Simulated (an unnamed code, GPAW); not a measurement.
InGaP₂: GLLB-SC, run from Python

These are simulated results from GPAW 26.7.0, not measurements. The cell was built from a prototype and was relaxed with r2SCAN in plane waves (unnamed code). It may be hypothetical. All runs are without spin polarisation.

It is tetragonal, P-4m2 (No. 115); conventional cell a = 4.005 Å, c = 11.425 Å, 22.91 Å³ an atom. Ga is surrounded by 4 P at 2.39–2.40 Å; P is surrounded by 4 Ga at 2.40 Å; P is surrounded by 2 Ga at 2.39 Å and 2 In at 2.53 Å; In is surrounded by 4 P at 2.53 Å; P is surrounded by 4 In at 2.53 Å.

GLLB-SC is a model potential. Its fundamental gap is the Kohn-Sham gap plus a derivative discontinuity, which the script evaluates at the band edges among the listed k points. Its total energy isn't variational and serves nothing here.

Input script:

```python
import json
from ase import Atoms
from gpaw import GPAW, PW, FermiDirac

atoms = Atoms(['Ga', 'P', 'Ga', 'P', 'In', 'P', 'In', 'P'],
              cell=[[4.00524536, 0.0, 0.0], [0.0, 4.00524536, 0.0], [0.0, 0.0, 11.42482223]],
              scaled_positions=[[0.5, 0.0, 0.884656232], [0.5, 0.5, 0.0], [0.0, 0.5, 0.115343768], [0.0, 0.0, 0.229528612], [0.5, 0.0, 0.365329284], [0.5, 0.5, 0.5], [0.0, 0.5, 0.634670716], [0.0, 0.0, 0.770471388]],
              pbc=True)
calc = GPAW(mode=PW(400), xc='GLLBSC', kpts={'size': (4, 4, 2), 'gamma': True},
            occupations=FermiDirac(0.02), maxiter=100, legacy_gpaw=True, txt='gpaw.txt')
atoms.calc = calc
res = {'energy': atoms.get_potential_energy(force_consistent=True)}
res['electrons'] = calc.get_number_of_electrons()
res['k'] = calc.get_ibz_k_points().tolist()
res['levels'] = [calc.get_eigenvalues(kpt=i).tolist() for i in range(len(res['k']))]
points = [[0.0, 0.0, 0.0], [0.0, 0.5, 0.0], [0.5, 0.5, 0.0], [0.0, 0.0, 0.5], [0.0, 0.5, 0.5], [0.5, 0.5, 0.5]]
bands = calc.fixed_density(kpts=points, symmetry='off', nbands=round(res['electrons']) // 2 + 6, convergence={'bands': -2}, txt='bands.txt')
res['points'] = [bands.get_eigenvalues(kpt=i).tolist() for i in range(len(points))]
homo, lumo = bands.get_homo_lumo()
potential = calc.hamiltonian.xc.response.calculate_discontinuity_potential(homo, lumo)
res['discontinuity'] = bands.hamiltonian.xc.response.calculate_discontinuity(potential)
json.dump(res, open('results.json', 'w'))
print('free energy (eV):', round(res['energy'], 5))
```

Command: `python run.py`.

The log gpaw.txt, trimmed of paths, versions and times, then the last line on the terminal. An iter line gives the energy in eV and the logarithms of the changes of orbitals (plane waves alone) and density (c: converged):

```
___ ___ ___ _ _ _
 |   |   |_  | | | |

 | | | | | . | | | |

 |__ |  _|___|_____|  26.7.0
 |___|_|

Input parameters:
  kpts: {gamma: True,
         size: (4, 4, 2)}
  maxiter: 100
  mode: {ecut: 400.0,
         name: pw}
  occupations: {fixmagmom: False,
                name: fermi-dirac,
                width: 0.02}
  xc: GLLBSC

System changes: positions, numbers, cell, pbc, initial_charges, initial_magmoms

Initialize ...

species:
  Ga:
    name:    Gallium
    Z:       31.0
    valence: 3
    core:    28
    charge:  0.0  # [|e|]
    compensation charges:
      type: gauss
      rc: 0.37  # [Å]
      lmax: 2
    cutoffs:
      filter: 2.06  # [Å]
      core: 4.02  # [Å]
    projectors
    | kind |    occ | energy [eV] | rcut [Å] |

    |------|--------|-------------|----------|

    |   4s |  2.000 |      -9.380 |    1.164 |

    |   4p |  1.000 |      -3.146 |    1.164 |

    |    s |        |      17.831 |    1.164 |

    |    p |        |      24.065 |    1.164 |

    |    d |        |       0.000 |    1.164 |

    Using partial waves for Ga as LCAO basis

  P:
    name:    Phosphorus
    Z:       15.0
    valence: 5
    core:    10
    charge:  0.0  # [|e|]
    compensation charges:
      type: gauss
      rc: 0.30  # [Å]
      lmax: 2
    cutoffs:
      filter: 1.69  # [Å]
      core: 1.81  # [Å]
    projectors
    | kind |    occ | energy [eV] | rcut [Å] |

    |------|--------|-------------|----------|

    |   3s |  2.000 |     -16.108 |    0.953 |

    |   3p |  3.000 |      -7.835 |    0.953 |

    |    s |        |      11.103 |    0.953 |

    |    p |        |      19.376 |    0.953 |

    |    d |        |       0.000 |    0.953 |

    Using partial waves for P as LCAO basis

  In:
    name:    Indium
    Z:       49.0
    valence: 13
    core:    36
    charge:  0.0  # [|e|]
    compensation charges:
      type: gauss
      rc: 0.36  # [Å]
      lmax: 2
    cutoffs:
      filter: 2.09  # [Å]
      core: 2.48  # [Å]
    projectors
    | kind |    occ | energy [eV] | rcut [Å] |

    |------|--------|-------------|----------|

    |   5s |  2.000 |      -8.515 |    1.185 |

    |   5p |  1.000 |      -2.998 |    1.244 |

    |   4d | 10.000 |     -19.723 |    1.148 |

    |    s |        |      18.697 |    1.185 |

    |    p |        |      24.213 |    1.244 |

    |    d |        |       7.489 |    1.148 |

    Using partial waves for In as LCAO basis

Reference energy: -462637.811725  # eV

Spin-paired calculation

Convergence criteria:
 Maximum [total energy] change in last 3 cyles: 0.0005 eV / valence electron
 Maximum integral of absolute [dens]ity change: 0.0001 electrons / valence electron
 Maximum integral of absolute [eigenst]ate change: 4e-08 eV^2 / valence electron
 Maximum number of scf [iter]ations: 100
 (Square brackets indicate name in SCF output, whereas a 'c' in
 the SCF output indicates the quantity has converged.)

Symmetries present (total): 8

  ( 1  0  0)  ( 1  0  0)  ( 0  1  0)  ( 0  1  0)  ( 0 -1  0)  ( 0 -1  0)
  ( 0  1  0)  ( 0 -1  0)  ( 1  0  0)  (-1  0  0)  ( 1  0  0)  (-1  0  0)
  ( 0  0  1)  ( 0  0  1)  ( 0  0 -1)  ( 0  0 -1)  ( 0  0 -1)  ( 0  0 -1)

  (-1  0  0)  (-1  0  0)
[... 5 lines left out ...]
       k-points in crystal coordinates                weights
   0:     0.00000000    0.00000000    0.00000000          1/32
   1:     0.00000000    0.00000000    0.50000000          1/32
   2:     0.25000000    0.00000000    0.00000000          4/32
   3:     0.25000000    0.00000000    0.50000000          4/32
   4:     0.25000000    0.25000000    0.00000000          4/32
   5:     0.25000000    0.25000000    0.50000000          4/32
   6:     0.50000000    0.00000000    0.00000000          2/32
   7:     0.50000000    0.00000000    0.50000000          2/32
   8:     0.50000000    0.25000000    0.00000000          4/32
   9:     0.50000000    0.25000000    0.50000000          4/32
          ...
  11:     0.50000000    0.50000000    0.50000000          1/32

Wave functions: Plane wave expansion
  Cutoff energy: 400.000 eV
  Number of coefficients (min, max): 3288, 3390
  Pulay-stress correction: 0.000000 eV/Ang^3 (de/decut=0.000000)
  Using FFTW library
  ScaLapack parameters: grid=1x1, blocksize=None
  Wavefunction extrapolation:
    Improved wavefunction reuse through dual PAW basis

Occupation numbers: Fermi-Dirac:
  width: 0.0200  # eV

Eigensolver
   Davidson(niter=2)

Densities:
  Coarse grid: 20*20*54 grid
  Fine grid: 40*40*108 grid
  Total Charge: 0.000000

Density mixing:
  Method: separate
  Backend: msr1
  Linear mixing parameter: 0.05
  old densities: 10
  Width of damping distribution: 1.1
  Damping of long wavelength oscillations: 20

Hamiltonian:
  XC and Coulomb potentials evaluated on a 40*40*108 grid
  Using the GLLBSC Exchange-Correlation functional
  External potential:
    NoExternalPotential

XC parameters: GLLBSC functional being used consists of
  -----------------------------------------------------------------------
  | Weight | Module     | Description                                   |

  -----------------------------------------------------------------------
  |  1.000 | SCREENING  | GGA_X_PBE_SOL with 2 nearest neighbor stencil |

  |  1.000 | RESPONSE   | eps=0.0500 eV                                 |

  |  1.000 | XC         | GGA_C_PBE_SOL with 2 nearest neighbor stencil |

  -----------------------------------------------------------------------

Total number of cores used: 1

Number of atoms: 8
Number of atomic orbitals: 42
Number of bands in calculation: 36
Number of valence electrons: 52
Bands to converge: occupied

... initialized

Initializing position-dependent things.

Density initialized from atomic densities
Creating initial wave functions:
  36 bands from LCAO basis set

   .---------.
  /|         |

 * |         |

 | |         |

 | |  Ga     |

 P |         |

 |In         |

 | |         |

 | |   P     |

 | |         |

 | |         |

 | |  In     |

 | |         |

 PGa         |

 | .---------.
 |/    P    /
 *---------*
Positions:
   0 Ga     2.002623    0.000000   10.107040    ( 0.0000,  0.0000,  0.0000)
   1 P      2.002623    2.002623    0.000000    ( 0.0000,  0.0000,  0.0000)
   2 Ga     0.000000    2.002623    1.317782    ( 0.0000,  0.0000,  0.0000)
   3 P      0.000000    0.000000    2.622324    ( 0.0000,  0.0000,  0.0000)
   4 In     2.002623    0.000000    4.173822    ( 0.0000,  0.0000,  0.0000)
   5 P      2.002623    2.002623    5.712411    ( 0.0000,  0.0000,  0.0000)
   6 In     0.000000    2.002623    7.251000    ( 0.0000,  0.0000,  0.0000)
   7 P      0.000000    0.000000    8.802499    ( 0.0000,  0.0000,  0.0000)

Unit cell:
           periodic     x           y           z      points  spacing
  1. axis:    yes    4.005245    0.000000    0.000000    20     0.2003
  2. axis:    yes    0.000000    4.005245    0.000000    20     0.2003
  3. axis:    yes    0.000000    0.000000   11.424822    54     0.2116

  Lengths:   4.005245   4.005245  11.424822
  Angles:   90.000000  90.000000  90.000000

Effective grid spacing dv^(1/3) = 0.2040

iter:   1   -40.451605
iter:   2   -39.767495   -1.19  -0.89
iter:   3   -38.040070   -1.47  -0.93
iter:   4   -37.697203   -1.57  -1.27
iter:   5   -37.683865   -2.17  -1.44
iter:   6   -37.641003   -2.04  -1.51
iter:   7   -37.522720   -2.39  -1.80
iter:   8   -37.487241   -3.00  -1.92
iter:   9   -37.459391   -3.26  -1.93
iter:  10   -37.451793   -3.94  -2.32
iter:  11   -37.422552   -3.88  -2.55
iter:  12   -37.423308   -4.71  -3.13
iter:  13   -37.420593c  -5.79  -3.76
iter:  14   -37.419841c  -6.51  -3.85
iter:  15   -37.419314c  -7.25  -4.19c
iter:  16   -37.419001c  -7.91c -4.45c

Converged after 16 iterations.

Energy contributions relative to reference atoms: (reference = -462637.811725)

Kinetic:       +122.358328
Potential:     -109.310109
External:        +0.000000
XC:             -51.477102
Entropy (-ST):   -0.000000
Local:           +1.009881
SIC:             +0.000000
--------------------------
Free energy:    -37.419001
Extrapolated:   -37.419001

GLLBSC response reference energy: 4.18016 eV (from HOMO)

Showing only first 2 kpts
 Kpt  Band  Eigenvalues  Occupancy
  0    24      4.18022    2.00000
  0    25      4.18022    2.00000
  0    26      5.53882    0.00000
  0    27      5.94977    0.00000

  1    24      3.79284    2.00000
  1    25      3.79284    2.00000
  1    26      5.88675    0.00000
  1    27      5.92254    0.00000

Fermi level: 4.89759

Gap: 1.359 eV
Transition (v -> c):
  (s=0, k=0, n=25, [0.00, 0.00, 0.00]) -> (s=0, k=0, n=26, [0.00, 0.00, 0.00])
No difference between direct/indirect transitions

free energy (eV): -37.419
```

The gap in the log is over the mesh alone; results.json adds the listed points. GLLB-SC gives a gap of 1.87 eV (1.359 eV Kohn-Sham over the listed points plus 0.511 eV discontinuity). On the same cell, plane-wave PBE (unnamed code, 6×6×2 k points and the special points) gives a gap of 0.98 eV and r2SCAN a gap of 1.43 eV; on shared hosts these took about 19 and 33 core-seconds on the 8-atom cell. Semilocal gaps usually lie below measured ones.

The runs are scalar-relativistic, without spin-orbit coupling.
